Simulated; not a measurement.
# CuCl: response at fixed volumes, part 2 of 4

The task, for CuCl: find the volume at zero pressure and see how it responds at chosen volumes.

DFT r2SCAN+D3(BJ), scalar-relativistic, plane waves, PAW. Earlier steps stand in the parts before. The cell was made up by rule, so the compound may not exist in this form.

**7. Elastic constants at 1.000 V0**

The input, input.yaml:

```yaml
crystal:
  lattice:
    - [0.0, 2.6572, 2.6572]
    - [2.6572, 0.0, 2.6572]
    - [2.6572, 2.6572, 0.0]
  atoms:
    - { symbol: Cu, position: [0.0, 0.0, 0.0] }
    - { symbol: Cl, position: [0.25, 0.25, 0.25] }
basis:
  ecutwfc: 500
kpoints:
  mp_grid: { grid: [10, 10, 10] }
hamiltonian:
  xc: r2scan
  dispersion: d3bj
scf:
  occupations: { method: fixed }
output:
  forces: true
  stress: true
  eigenvalues: true
  polarization: {}
elastic:
  mode: relaxed_ion
  stencil: two_point
```

Command:

```
$ dft run input.yaml --threads 1 --pin off --max-ram 2560MiB --backend cpu --events-out ev --progress --plain --runs-dir out
```

Standard output:

```text
Warning: the engine holds no damping parameters fitted to this dispersion correction and functional, so the run takes those fitted to r2scan beside the three-body term, which d3bj leaves out (hamiltonian.dispersion, under Limitations)
Warning: RAYON_NUM_THREADS=1 ignored (pool sized by the plan → 1); use --threads N
Engine: dft, aarch64-unknown-linux-gnu
Pseudopotentials: kind: paw
Pseudopotential: Cu, paw, valence charge 19, recommended cutoff 500 eV (meta_gga), Cu.paw
Pseudopotential: Cl, paw, valence charge 7, recommended cutoff 500 eV (meta_gga), Cl.paw
Functional definition: r2SCAN
  parameter k0 = 0.174
  parameter k1 = 0.065
  parameter a1 = 4.9479
  exchange = r2scan_x(k0 = k0, k1 = k1, a1 = a1)
  correlation = r2scan_c
Crystal: 2 atoms, lattice volume = 37.523 Å³
Basis set: ecut = 500 eV, 941 PW (Γ), exchange–correlation on 120×120×120 points (64 copies of the dense FFT grid, shifted against one another)
Bands: 17, of which v1, the nominal top of the filled ones, is band 13 counted from 1 (12 counted from 0)
Symmetry: 24 space group operations
Space group: F-43m (ITA 216), of the structure as read, at distance tolerance 3.3e-5 Å
k-points: 47 of 1000 (time reversal used)
Non-local potential: Cu, projectors of the file, l = 0: 3, l = 1: 2, l = 2: 3, l = 3: 1
Non-local potential: Cl, projectors of the file, l = 0: 2, l = 1: 2, l = 2: 2
PAW form: soft (Blöchl's): semilocal exchange-correlation on the pseudo side does not see the compensation charge
PAW frozen core: Cu, regenerated for the run's functional (the file was generated under x = pbe(κ = 0.804, μ = 0.2195149727645171), c = pbe(β = 0.06672455060314922))
PAW frozen core: Cl, regenerated for the run's functional (the file was generated under x = pbe(κ = 0.804, μ = 0.2195149727645171), c = pbe(β = 0.06672455060314922))
PAW one-centre angular grid: Cu, 590 points (default); XC on 160 Gauss nodes
PAW one-centre angular grid: Cl, 302 points (default); XC on 160 Gauss nodes
Initial density: superposition of atomic densities (neutral atoms: chi_scale 0, normalization atom), corrected by the library's trained network
Initial wavefunctions: pseudopotential atomic-orbital guess
Functional: x = r2scan, c = r2scan; τ floored in thin density (d = 2e-4 eV/Å³)
SCF iter   1: F=—  HF=-7716.159941 eV  |F-HF|=—  |Δ(HF+E_count)|=         —  Δρ=2.60e-2  dr2=1.45e-1  dr2_τ=2.37e-3  ethr=1.77e-3  ⟨swp⟩=4.7  Hψ=3627  notcnv=0  defer=78
preconditioner: auto → none  [insulator: Δε(μ)=1.306 eV  Ē_g=11.451 eV  n_scr=14 (ndim 8)  ℏωp=25.7 eV  f_vac=0.128  ε∞_Penn≈6.0]
SCF iter   2: F=—  HF=-7716.190653 eV  |F-HF|=—  |Δ(HF+E_count)|=   3.07e-2  Δρ=2.66e-2  dr2=1.73e-1  dr2_τ=1.80e-3  ethr=5.57e-4  ⟨swp⟩=2.5  Hψ=1872  notcnv=0  defer=86
SCF iter   3: F=—  HF=-7716.140975 eV  |F-HF|=—  |Δ(HF+E_count)|=   4.97e-2  Δρ=2.57e-3  dr2=1.22e-3  dr2_τ=2.31e-5  ethr=5.57e-4  ⟨swp⟩=2.0  Hψ=1452  notcnv=0  defer=90
SCF iter   4: F=—  HF=-7716.141349 eV  |F-HF|=—  |Δ(HF+E_count)|=   3.73e-4  Δρ=1.39e-3  dr2=5.33e-4  dr2_τ=4.28e-5  ethr=4.71e-6  ⟨swp⟩=2.0  Hψ=1374  notcnv=0  defer=92
SCF iter   5: F=—  HF=-7716.141221 eV  |F-HF|=—  |Δ(HF+E_count)|=   1.28e-4  Δρ=5.00e-4  dr2=6.45e-5  dr2_τ=5.37e-7  ethr=2.05e-6  ⟨swp⟩=2.6  Hψ=1258  notcnv=0  defer=92
SCF iter   6: F=—  HF=-7716.141208 eV  |F-HF|=—  |Δ(HF+E_count)|=   1.32e-5  Δρ=2.52e-5  dr2=1.39e-7  dr2_τ=2.41e-8  ethr=2.48e-7  ⟨swp⟩=2.0  Hψ=1032  notcnv=0  defer=7
SCF iter   7: F=—  HF=-7716.141233 eV  |F-HF|=—  |Δ(HF+E_count)|=   2.46e-5  Δρ=3.79e-6  dr2=2.18e-9  dr2_τ=3.34e-10  ethr=5.36e-10  ⟨swp⟩=2.3  Hψ=1333  notcnv=0  defer=4
SCF iter   8: F=—  HF=-7716.141233 eV  |F-HF|=—  |Δ(HF+E_count)|=   2.77e-9  Δρ=4.06e-7  dr2=4.58e-11  dr2_τ=8.21e-12  ethr=8.39e-12  ⟨swp⟩=2.2  Hψ=1302  notcnv=0  defer=4
SCF iter   9: F=—  HF=-7716.141233 eV  |F-HF|=—  |Δ(HF+E_count)|=  1.09e-11  Δρ=2.69e-8  dr2=1.91e-13  dr2_τ=2.34e-14  ethr=1.76e-13 (applied; sched 1.00e-12)  ⟨swp⟩=2.0  Hψ=1189  notcnv=0  defer=4
SCF iter  10: F=-7716.141233 eV  HF=-7716.141233 eV  |F-HF|=9.09e-13  |Δ(HF+E_count)|=  1.82e-12  Δρ=2.25e-9  dr2=1.02e-15  dr2_τ=6.04e-17  ethr=1.00e-12  ⟨swp⟩=5.0  Hψ=3428  notcnv=0
SCF 1 converged in 10 iterations: F = -7716.141233 eV  dr2 = 1.02e-15
Initial density: handed on by an earlier stage of this run
Initial wavefunctions: those handed on with the density
iter 1 solved again at ethr=1.00e-12 eV; its pass at ethr=3.10e-3 eV (dr2=6.06e-14 eV) is discarded
SCF iter   1: F=—  HF=-7716.141233 eV  |F-HF|=—  |Δ(HF+E_count)|=         —  Δρ=2.31e-9  dr2=1.06e-15  dr2_τ=6.16e-17  ethr=1.00e-12  ⟨swp⟩=2.1  Hψ=3762  notcnv=0
preconditioner: auto → none  [insulator: Δε(μ)=1.024 eV  Ē_g=11.266 eV  n_scr=14 (ndim 8)  ℏωp=25.7 eV  f_vac=0.128  ε∞_Penn≈6.2]
SCF iter   2: F=-7716.141233 eV  HF=-7716.141233 eV  |F-HF|=2.73e-12  |Δ(HF+E_count)|=  3.64e-12  Δρ=2.22e-9  dr2=1.18e-15  dr2_τ=1.28e-17  ethr=1.00e-12  ⟨swp⟩=4.7  Hψ=2746  notcnv=0
SCF 2 converged in 2 iterations: F = -7716.141233 eV  dr2 = 1.18e-15
Crystal: 2 atoms, lattice volume = 37.448 Å³
Symmetry: 8 space group operations
k-points: 102 of 1000 (time reversal used)
Initial wavefunctions: pseudopotential atomic-orbital guess (no wavefunctions were taken with the density)
iter 1 solved again at ethr=6.36e-5 eV; its pass at ethr=3.10e-3 eV (dr2=1.65e-2 eV) is discarded
SCF iter   1: F=—  HF=-7716.144412 eV  |F-HF|=—  |Δ(HF+E_count)|=         —  Δρ=1.07e-2  dr2=1.85e-2  dr2_τ=1.06e-4  ethr=6.36e-5  ⟨swp⟩=1.4  Hψ=10339  notcnv=0  defer=189
preconditioner: auto → none  [insulator: Δε(μ)=0.879 eV  Ē_g=11.204 eV  n_scr=14 (ndim 8)  ℏωp=25.7 eV  f_vac=0.128  ε∞_Penn≈6.3]
SCF iter   2: F=—  HF=-7716.146726 eV  |F-HF|=—  |Δ(HF+E_count)|=   2.31e-3  Δρ=9.06e-3  dr2=2.07e-2  dr2_τ=1.05e-4  ethr=6.36e-5  ⟨swp⟩=2.1  Hψ=3172  notcnv=0  defer=200
SCF iter   3: F=—  HF=-7716.140893 eV  |F-HF|=—  |Δ(HF+E_count)|=   5.83e-3  Δρ=1.95e-3  dr2=3.98e-4  dr2_τ=3.19e-5  ethr=6.36e-5  ⟨swp⟩=2.0  Hψ=3267  notcnv=0  defer=201
SCF iter   4: F=—  HF=-7716.141037 eV  |F-HF|=—  |Δ(HF+E_count)|=   1.45e-4  Δρ=4.24e-4  dr2=3.60e-5  dr2_τ=1.91e-6  ethr=1.53e-6  ⟨swp⟩=2.0  Hψ=3265  notcnv=0  defer=203
SCF iter   5: F=—  HF=-7716.141077 eV  |F-HF|=—  |Δ(HF+E_count)|=   3.97e-5  Δρ=1.68e-4  dr2=7.11e-6  dr2_τ=3.26e-7  ethr=1.39e-7  ⟨swp⟩=2.0  Hψ=3106  notcnv=0  defer=12
SCF iter   6: F=—  HF=-7716.141070 eV  |F-HF|=—  |Δ(HF+E_count)|=   7.18e-6  Δρ=1.54e-5  dr2=7.13e-8  dr2_τ=3.41e-9  ethr=2.73e-8  ⟨swp⟩=2.9  Hψ=3146  notcnv=0  defer=4
SCF iter   7: F=—  HF=-7716.141080 eV  |F-HF|=—  |Δ(HF+E_count)|=   9.72e-6  Δρ=1.35e-6  dr2=3.48e-10  dr2_τ=2.13e-11  ethr=2.74e-10  ⟨swp⟩=2.2  Hψ=2493  notcnv=0
SCF iter   8: F=—  HF=-7716.141080 eV  |F-HF|=—  |Δ(HF+E_count)|=  4.34e-10  Δρ=1.81e-7  dr2=5.66e-12  dr2_τ=7.75e-13  ethr=1.34e-12  ⟨swp⟩=2.3  Hψ=3032  notcnv=0
SCF iter   9: F=—  HF=-7716.141080 eV  |F-HF|=—  |Δ(HF+E_count)|=  4.55e-12  Δρ=3.09e-8  dr2=1.37e-13  dr2_τ=5.19e-15  ethr=2.18e-14 (applied; sched 1.00e-12)  ⟨swp⟩=2.0  Hψ=2642  notcnv=0
SCF iter  10: F=-7716.141080 eV  HF=-7716.141080 eV  |F-HF|=0.00e0  |Δ(HF+E_count)|=  1.82e-12  Δρ=2.66e-9  dr2=1.97e-15  dr2_τ=6.72e-17  ethr=1.00e-12  ⟨swp⟩=4.0  Hψ=5678  notcnv=0
SCF 3 converged in 10 iterations: F = -7716.141080 eV  dr2 = 1.97e-15
NSCF: frozen V_eff on 105 k-points
Crystal: 2 atoms, lattice volume = 37.598 Å³
iter 1 solved again at ethr=7.58e-5 eV; its pass at ethr=3.10e-3 eV (dr2=1.97e-2 eV) is discarded
SCF iter   1: F=—  HF=-7716.144569 eV  |F-HF|=—  |Δ(HF+E_count)|=         —  Δρ=1.05e-2  dr2=1.79e-2  dr2_τ=1.06e-4  ethr=7.58e-5  ⟨swp⟩=1.2  Hψ=10353  notcnv=0  defer=189
preconditioner: auto → none  [insulator: Δε(μ)=1.139 eV  Ē_g=11.330 eV  n_scr=14 (ndim 8)  ℏωp=25.7 eV  f_vac=0.128  ε∞_Penn≈6.1]
SCF iter   2: F=—  HF=-7716.146616 eV  |F-HF|=—  |Δ(HF+E_count)|=   2.05e-3  Δρ=8.90e-3  dr2=2.02e-2  dr2_τ=1.02e-4  ethr=6.87e-5  ⟨swp⟩=2.0  Hψ=3170  notcnv=0  defer=200
SCF iter   3: F=—  HF=-7716.141112 eV  |F-HF|=—  |Δ(HF+E_count)|=   5.50e-3  Δρ=1.96e-3  dr2=3.67e-4  dr2_τ=3.31e-5  ethr=6.87e-5  ⟨swp⟩=2.0  Hψ=3266  notcnv=0  defer=202
SCF iter   4: F=—  HF=-7716.141271 eV  |F-HF|=—  |Δ(HF+E_count)|=   1.60e-4  Δρ=4.84e-4  dr2=5.96e-5  dr2_τ=2.51e-6  ethr=1.41e-6  ⟨swp⟩=2.0  Hψ=3264  notcnv=0  defer=202
SCF iter   5: F=—  HF=-7716.141306 eV  |F-HF|=—  |Δ(HF+E_count)|=   3.48e-5  Δρ=1.45e-4  dr2=5.80e-6  dr2_τ=5.75e-7  ethr=2.29e-7  ⟨swp⟩=2.0  Hψ=3101  notcnv=0  defer=6
SCF iter   6: F=—  HF=-7716.141294 eV  |F-HF|=—  |Δ(HF+E_count)|=   1.16e-5  Δρ=1.09e-5  dr2=3.90e-8  dr2_τ=3.00e-9  ethr=2.23e-8  ⟨swp⟩=2.0  Hψ=2624  notcnv=0
SCF iter   7: F=—  HF=-7716.141312 eV  |F-HF|=—  |Δ(HF+E_count)|=   1.77e-5  Δρ=4.14e-6  dr2=3.51e-9  dr2_τ=1.54e-10  ethr=1.50e-10  ⟨swp⟩=2.3  Hψ=2806  notcnv=0
SCF iter   8: F=—  HF=-7716.141312 eV  |F-HF|=—  |Δ(HF+E_count)|=  2.89e-10  Δρ=4.59e-7  dr2=4.13e-11  dr2_τ=2.55e-12  ethr=1.35e-11  ⟨swp⟩=2.9  Hψ=3192  notcnv=0
SCF iter   9: F=—  HF=-7716.141312 eV  |F-HF|=—  |Δ(HF+E_count)|=  1.46e-11  Δρ=3.89e-8  dr2=3.40e-13  dr2_τ=1.32e-14  ethr=1.59e-13 (applied; sched 1.00e-12)  ⟨swp⟩=2.4  Hψ=2765  notcnv=0
SCF iter  10: F=-7716.141312 eV  HF=-7716.141312 eV  |F-HF|=2.73e-12  |Δ(HF+E_count)|=  9.09e-13  Δρ=3.34e-9  dr2=2.75e-15  dr2_τ=1.41e-16  ethr=1.00e-12  ⟨swp⟩=4.0  Hψ=5712  notcnv=0
SCF 4 converged in 10 iterations: F = -7716.141312 eV  dr2 = 2.75e-15
NSCF: frozen V_eff on 105 k-points
Symmetry: 4 space group operations
k-points: 171 of 1000 (time reversal used)
iter 1 solved again at ethr=5.46e-6 eV; its pass at ethr=3.10e-3 eV (dr2=1.42e-3 eV) is discarded
SCF iter   1: F=—  HF=-7716.141302 eV  |F-HF|=—  |Δ(HF+E_count)|=         —  Δρ=3.37e-3  dr2=1.36e-3  dr2_τ=4.63e-5  ethr=5.46e-6  ⟨swp⟩=2.0  Hψ=19007  notcnv=0  defer=338
preconditioner: auto → none  [insulator: Δε(μ)=1.009 eV  Ē_g=11.266 eV  n_scr=14 (ndim 8)  ℏωp=25.7 eV  f_vac=0.128  ε∞_Penn≈6.2]
SCF iter   2: F=—  HF=-7716.141154 eV  |F-HF|=—  |Δ(HF+E_count)|=   1.48e-4  Δρ=1.47e-3  dr2=2.12e-4  dr2_τ=1.24e-5  ethr=5.22e-6  ⟨swp⟩=2.9  Hψ=4592  notcnv=0  defer=342
SCF iter   3: F=—  HF=-7716.141196 eV  |F-HF|=—  |Δ(HF+E_count)|=   4.22e-5  Δρ=1.35e-4  dr2=2.86e-6  dr2_τ=7.11e-7  ethr=8.15e-7  ⟨swp⟩=2.2  Hψ=4343  notcnv=0  defer=243
SCF iter   4: F=—  HF=-7716.141206 eV  |F-HF|=—  |Δ(HF+E_count)|=   9.83e-6  Δρ=8.24e-5  dr2=1.50e-6  dr2_τ=1.86e-8  ethr=1.10e-8  ⟨swp⟩=2.2  Hψ=5033  notcnv=0  defer=12
SCF iter   5: F=—  HF=-7716.141206 eV  |F-HF|=—  |Δ(HF+E_count)|=   9.03e-8  Δρ=4.21e-5  dr2=3.81e-7  dr2_τ=7.02e-9  ethr=5.77e-9  ⟨swp⟩=2.8  Hψ=5027  notcnv=0  defer=12
SCF iter   6: F=—  HF=-7716.141206 eV  |F-HF|=—  |Δ(HF+E_count)|=   1.69e-7  Δρ=1.83e-5  dr2=7.30e-8  dr2_τ=1.56e-9  ethr=1.46e-9  ⟨swp⟩=2.0  Hψ=3642  notcnv=0  defer=12
SCF iter   7: F=—  HF=-7716.141206 eV  |F-HF|=—  |Δ(HF+E_count)|=   4.64e-8  Δρ=4.37e-6  dr2=3.88e-9  dr2_τ=8.39e-11  ethr=2.81e-10  ⟨swp⟩=2.0  Hψ=3762  notcnv=0  defer=12
SCF iter   8: F=—  HF=-7716.141206 eV  |F-HF|=—  |Δ(HF+E_count)|=   2.61e-9  Δρ=6.03e-7  dr2=7.29e-11  dr2_τ=3.57e-12  ethr=1.49e-11  ⟨swp⟩=3.0  Hψ=5097  notcnv=0  defer=12
SCF iter   9: F=—  HF=-7716.141206 eV  |F-HF|=—  |Δ(HF+E_count)|=  3.00e-11  Δρ=5.99e-8  dr2=1.03e-12  dr2_τ=1.87e-13  ethr=2.80e-13 (applied; sched 1.00e-12)  ⟨swp⟩=2.6  Hψ=4681  notcnv=0  defer=12
SCF iter  10: F=-7716.141206 eV  HF=-7716.141206 eV  |F-HF|=1.82e-12  |Δ(HF+E_count)|=  1.82e-12  Δρ=1.48e-8  dr2=6.57e-14  dr2_τ=2.98e-15  ethr=1.00e-12  ⟨swp⟩=4.1  Hψ=10115  notcnv=0
SCF 5 converged in 10 iterations: F = -7716.141206 eV  dr2 = 6.57e-14
relax step   1: F+E_penalty+E_count = -7716.14120628 eV  Δ(F+E_penalty+E_count) = +0.000e0 eV  max|allowed force component| = 9.142e-3 eV/Å  Δτ_max = 0.0000 Å  (10 SCF iters, accepted)
[... from here on, the SCF cycles and remarks between the steps are left out ...]
relax step   2: F+E_penalty+E_count = -7716.14121007 eV  Δ(F+E_penalty+E_count) = -3.784e-6 eV  max|allowed force component| = 8.080e-3 eV/Å  Δτ_max = 0.0002 Å  (7 SCF iters, accepted)
relax step   3: F+E_penalty+E_count = -7716.14122357 eV  Δ(F+E_penalty+E_count) = -1.351e-5 eV  max|allowed force component| = 1.642e-4 eV/Å  Δτ_max = 0.0016 Å  (8 SCF iters, accepted)
relax step   4: F+E_penalty+E_count = -7716.14122358 eV  Δ(F+E_penalty+E_count) = -5.565e-9 eV  max|allowed force component| = 1.465e-7 eV/Å  Δτ_max = 0.0000 Å  (6 SCF iters, accepted)
relax step   1: F+E_penalty+E_count = -7716.14120628 eV  Δ(F+E_penalty+E_count) = +0.000e0 eV  max|allowed force component| = 9.142e-3 eV/Å  Δτ_max = 0.0000 Å  (10 SCF iters, accepted)
relax step   2: F+E_penalty+E_count = -7716.14121007 eV  Δ(F+E_penalty+E_count) = -3.784e-6 eV  max|allowed force component| = 8.080e-3 eV/Å  Δτ_max = 0.0002 Å  (7 SCF iters, accepted)
relax step   3: F+E_penalty+E_count = -7716.14122357 eV  Δ(F+E_penalty+E_count) = -1.351e-5 eV  max|allowed force component| = 1.642e-4 eV/Å  Δτ_max = 0.0016 Å  (8 SCF iters, accepted)
relax step   4: F+E_penalty+E_count = -7716.14122358 eV  Δ(F+E_penalty+E_count) = -5.575e-9 eV  max|allowed force component| = 1.473e-7 eV/Å  Δτ_max = 0.0000 Å  (6 SCF iters, accepted)
iter 1 solved again at ethr=1.00e-12 eV; its pass at ethr=3.10e-3 eV (dr2=1.75e-14 eV) is discarded
SCF iter   1: F=—  HF=-7716.141224 eV  |F-HF|=—  |Δ(HF+E_count)|=         —  Δρ=6.85e-9  dr2=6.69e-15  dr2_τ=2.62e-15  ethr=1.00e-12  ⟨swp⟩=2.3  Hψ=14039  notcnv=0  defer=2
SCF iter   2: F=-7716.141224 eV  HF=-7716.141224 eV  |F-HF|=2.73e-12  |Δ(HF+E_count)|=  5.46e-12  Δρ=4.19e-9  dr2=2.81e-15  dr2_τ=7.17e-17  ethr=1.00e-12  ⟨swp⟩=4.5  Hψ=9883  notcnv=0
SCF 14 converged in 2 iterations: F = -7716.141224 eV  dr2 = 2.81e-15
NSCF: frozen V_eff on 174 k-points
NSCF: frozen V_eff on 50 k-points
SCF converged after 2 iterations
Free energy (F): -7716.141233 eV
Harris-Foulkes:  -7716.141233 eV  (|F-HF|=2.73e-12)
Internal energy: -7716.141233 eV  (E = F + TS)
E sigma→0 (E₀):  -7716.141233 eV
Fermi energy:    7.924577 eV
--- Per-component energies (eV) ---
  E_band       = -532.741689
  E_kinetic    = 462.218632
  E_local      = -5795.627533  (includes V_loc(G=0)·N_el)
  E_nonlocal   = 443.036945
  E_hartree    = 2557.286173
  E_xc         = -185.357159
  E_vxc        = -254.965523  (∫ρ·V_xc dr)
  E_paw        = -2361.285575  (= ΣΔE_a)
  E_vpaw       = -517.192997  (= ΣTr[D̂ρ^β])
  E_aug_tail   = 0.000167  (compensation charges beyond the density's cutoff)
  E_vtau       = 15.216270  (kinetic-family band-sum trace: ∫τ·v_τ [+ j·A + Jᵃ·Aᵃ] dr)
  E_ewald      = -2835.693509
  E_disp       = -0.281859  (pairwise vdW)
  E_core_change = -0.437515  (= ΣΔE_core)
  E_smearing   = -0.000000  (= −TS)
  E_closure    = -0.000000  (closes the sum)
  Σ components = -7716.141233   (vs F -7716.141233, Δ=0.00e0)
--- Forces (eV/Å), atoms counted from 1 ---
  atom   1  Cu    -0.00000000     0.00000000    -0.00000000
  atom   2  Cl    -0.00000000     0.00000000    -0.00000000
  max |Σ_I F_I| component: 2.22e-16 eV/Å
--- Stress (GPa, compression-positive) ---
        0.247470      -0.000000      -0.000000
       -0.000000       0.247470       0.000000
       -0.000000       0.000000       0.247470
  P = ⅓ Tr σ = 0.2475 GPa (2.475 kbar)
--- Band table (eV; the first three rows and the last of 47) ---
  k-point 0: bands = ["-107.0423", "-62.9282", "-62.9282", "-62.9282", "-10.2020", "2.4998", "2.4998", "2.4998", "6.2615", "6.2615", "7.9246", "7.9246", "7.9246", "8.9484", "15.0131", "15.0131", "15.0131"]
  k-point 1: bands = ["-107.0423", "-62.9282", "-62.9282", "-62.9282", "-10.1562", "2.2953", "2.5038", "2.5038", "6.2544", "6.2544", "7.6537", "7.8707", "7.8707", "9.4103", "14.7764", "15.1607", "15.1607"]
  k-point 2: bands = ["-107.0423", "-62.9284", "-62.9282", "-62.9282", "-10.0331", "1.8055", "2.5129", "2.5129", "6.2475", "6.2475", "7.2163", "7.7273", "7.7273", "10.2656", "14.4289", "15.4540", "15.4540"]
  k-point 46: bands = ["-107.0422", "-62.9288", "-62.9286", "-62.9284", "-9.5147", "1.2170", "1.7531", "2.2981", "6.0385", "6.1721", "6.4642", "6.6785", "7.0152", "12.9660", "13.7405", "16.1867", "16.3276"]
--- Elastic constants: 2 strain directions × 2 members + reference (group order 24) ---
  dense FFT box of the reference and of every strained cell: 30×30×30
  strains applied: 11, 23; error gains: componentwise 1.00 (the most a stress slope's error grows in a printed constant), spectral 1.73 (1 for all six strains in a standard setting)
  pairwise dispersion correction: d3bj (s6 = 1.0, s8 = 0.78981345, a1 = 0.49484001, a2_bohr = 5.73083694), with the weights of each atom's references fixed at the reference crystal's, and the forces and stress that the weights' published response gives there kept as a pressure on the atom's counted neighbours (hamiltonian.dispersion)
  C = ∂σ_k/∂η_j (tension-positive GPa; Voigt order 11 22 33 23 13 12):
        67.944     58.609     58.609      0.000     -0.000     -0.000
        58.609     67.944     58.609      0.000      0.000     -0.000
        58.609     58.609     67.944      0.000     -0.000      0.000
         0.000     -0.000     -0.000     11.628      0.000     -0.000
         0.000      0.000     -0.000     -0.000     11.628      0.000
         0.000     -0.000     -0.000      0.000      0.000     11.628
  reference stress σ⁰ (GPa):     -0.247     -0.247     -0.247     -0.000      0.000     -0.000
  C* (energy form; C + prestress term) asymmetry max|C*_kj − C*_jk| = 1.421e-14 GPa — a small one proves nothing (zero by symmetry where the batch's group is 432, −43m or m−3m); a large one is finite-difference/SCF noise where every solve meets its electron count
  moduli (Voigt/Reuss/Hill, GPa): K = 61.72/61.72/61.72   G = 8.84/7.28/8.06   E = 23.18   ν = 0.437
  mechanically stable: yes (min eigenvalue of sym C = 9.34 GPa)
  e, the proper piezoelectric tensor (elastic.mode: relaxed_ion; C/m²; rows x y z; Voigt order 11 22 33 23 13 12):
      -0.00000    0.00000    0.00000    0.46882    0.00000    0.00000
       0.00000    0.00000    0.00000   -0.00000    0.46882    0.00000
      -0.00000    0.00000    0.00000    0.00000    0.00000    0.46882
  ±, each entry's uncertainty from the finite density of the strings (C/m²), an estimate: the size of the correction for it that the entry includes:
       0.00000    0.00000    0.00000    0.00199    0.00000    0.00000
       0.00000    0.00000    0.00000    0.00000    0.00199    0.00000
       0.00000    0.00000    0.00000    0.00000    0.00000    0.00199
  the group's symmetry takes up to 2.2e-8 C/m² out of the measured responses: error of the strings' finite density and of the mesh across them, as far as it breaks the symmetry (raise kpoints.mp_grid and any string_points); the largest step of a string from the reference is 0.013 rad
  strain η (Voigt 11):  stress-route row diagonal C_11 = 67.94 GPa, energy-path curvature d²(F+E_count+ΔE)/dδ²/Ω₀ = 68.06 GPa
         δ    σ_11 (GPa)             F (eV)   n_scf  n_hpsi   n_pw
    -2.000e-3      -0.3837       -7716.1410797      10   41062    963   relax 0 steps, max|allowed force component| 0.00e0 eV/Å
     2.000e-3      -0.1120       -7716.1413121      10   41182    966   relax 0 steps, max|allowed force component| 1.39e-17 eV/Å
  strain η (Voigt 23):  stress-route row diagonal C_44 = 11.63 GPa, energy-path curvature d²(F+E_count+ΔE)/dδ²/Ω₀ = 11.81 GPa
         δ    σ_23 (GPa)             F (eV)   n_scf  n_hpsi   n_pw
    -2.000e-3      -0.0233       -7716.1412236       2   25472    966   relax 4 steps, max|allowed force component| 1.47e-7 eV/Å
     2.000e-3       0.0233       -7716.1412236       2   25442    966   relax 4 steps, max|allowed force component| 1.47e-7 eV/Å
--- Formal polarisation (Berry phase): one branch of a lattice of values; only differences between neighbouring runs are physical ---
  axis  mesh            electronic          ionic      p = total  spread (rad)  least overlap  resolved gap  δp at fixed H ≤   (phases in cycles; p mod 1; gap in eV; gap and δp judge the states as solved, not the mesh's step, its correction or the SCF's stop)
  b1    10×10×10       -0.00000000     1.75000000     1.75000000      0.119757         0.9364        1.0239           4.4e-6
  b2    10×10×10        0.00000000     1.75000000     1.75000000      0.119757         0.9364        1.0239           4.4e-6
  b3    10×10×10        0.00000000     1.75000000     1.75000000      0.119757         0.9364        1.0239           4.4e-6
  quantum along a1:   0.10014667 e/Å² =   160.452655 µC/cm²
  quantum along a2:   0.10014667 e/Å² =   160.452655 µC/cm²
  quantum along a3:   0.10014667 e/Å² =   160.452655 µC/cm²
  P = (  0.24785036,   0.24785036,   0.24785036) e/Å² = (  397.100062,   397.100062,   397.100062) µC/cm²  (mod the quanta)
```

It took 9 min on 1 thread of Arm Neoverse N1, shared host; peak memory 0.8 GiB.

What follows for a polycrystal (Hill averages; density 4.381 g/cm³):

| quantity | value |
| --- | --- |
| bulk modulus B | 61.7 GPa |
| shear modulus G | 8.1 GPa |
| B/G | 7.65 |
| universal anisotropy index | 1.07 |
| sound speeds v_l, v_t | 4067, 1357 m/s |
| Debye temperature Θ | 173 K |

Young's modulus by Cartesian direction:

```csv
direction,E (GPa)
"(1, 0, 0)",14
"(0, 1, 0)",14
"(0, 0, 1)",14
"(1, 1, 0)",24
"(1, 0, 1)",24
"(0, 1, 1)",24
"(1, 1, 1)",33
```

Proper relaxed-ion piezoelectric tensor e (C/m²; columns xx yy zz yz xz xy; signs follow the cell's orientation):

```
x   0.000 0.000 0.000 0.469 0.000 0.000
y   0.000 0.000 0.000 0.000 0.469 0.000
z   0.000 0.000 0.000 0.000 0.000 0.469
```

Strain coefficients d = e·C⁻¹ (pC/N):

```
x    0.0  0.0  0.0 40.3  0.0  0.0
y    0.0  0.0  0.0  0.0 40.3  0.0
z    0.0  0.0  0.0  0.0  0.0 40.3
```

(Part 2 of 4 ends here.)
